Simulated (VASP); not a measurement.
The system is BeB2.

```
Be B
1.0
     3.86059    0.00000    0.00000
     0.00000    3.86059    0.00000
     0.00000    0.00000    3.86059
Be B
3 6
Direct
  0.00000 0.50000 0.50000
  0.50000 0.00000 0.50000
  0.50000 0.50000 0.00000
  0.81815 0.81815 0.81815
  0.18185 0.18185 0.81815
  0.18185 0.81815 0.18185
  0.81815 0.18185 0.18185
  0.00000 0.00000 0.00000
  0.50000 0.50000 0.50000
```

The cell was built by a generator and needn't be a form met in nature.

The cell isn't the ideal one: random cell by space group and Wyckoff sites (P-43m, No. 215).

| Quantity | Value |
| --- | --- |
| Program | VASP 6.6.1 |
| Task | relaxation of cell and atoms |
| Functional | PBE |
| Potentials or basis | VASP PAW PBE potentials, release 64 (Be, B) |
| Cutoff | 600 eV |
| k mesh | 4 × 4 × 4 |
| Occupations | gaussian, width 0.1 eV |
| Spin | no spin polarisation |

At the start: pressure 116.0 GPa; volume 6.39 Å³/atom.

**Question.** Where does the relaxation end?

**Answer.** Over 10 steps the energy falls by 1730.2 meV/atom and the volume is 8.61 Å³/atom (+34.7 %); space group P-43m (No. 215, to 0.05 Å).

The path:
```
step  energy change (eV)  largest force (eV/Å)  pressure (GPa)  volume (Å³)
   1              0.0000               20.7523          115.99        57.54
   2             -4.7303                9.0991           23.20       105.33
   3            -14.5458                2.9016           10.90        74.85
   4            -14.7584                2.5251           12.48        73.56
   5            -15.0182                1.1147           19.62        69.69
   6            -15.0206                1.3835           18.16        70.33
   7            -15.5493                0.3033           -2.19        79.02
   8            -15.5516                0.3581           -1.10        78.41
   9            -15.5688                0.1456           -0.22        77.85
  10            -15.5715                0.0182            0.32        77.53
```

Final structure:
```xyz
9
Lattice="4.2640 0.0000 0.0000 0.0000 4.2640 0.0000 0.0000 0.0000 4.2640" Properties=species:S:1:pos:R:3 pbc="T T T"
Be    0.0000    2.1320    2.1320
Be    2.1320    0.0000    2.1320
Be    2.1320    2.1320    0.0000
B     3.2554    3.2554    3.2554
B     1.0087    1.0087    3.2554
B     1.0087    3.2554    1.0087
B     3.2554    1.0087    1.0087
B     0.0000    0.0000    0.0000
B     2.1320    2.1320    2.1320
```

Caveat: the k mesh is coarse (spacing up to 0.41 Å⁻¹), so the values aren't converged; the volume moved by over 15 % at a fixed basis, so the end points are rough.

Run time: the PBE cell relaxation behind this (9 atoms in its input) took 1.8 min (wall time) on one MPI rank of Intel Xeon Platinum 8375C (Ice Lake). Launch command: `mpirun -np 1 vasp_std > vasp.out`. The host was shared with other jobs, which can slow a run.
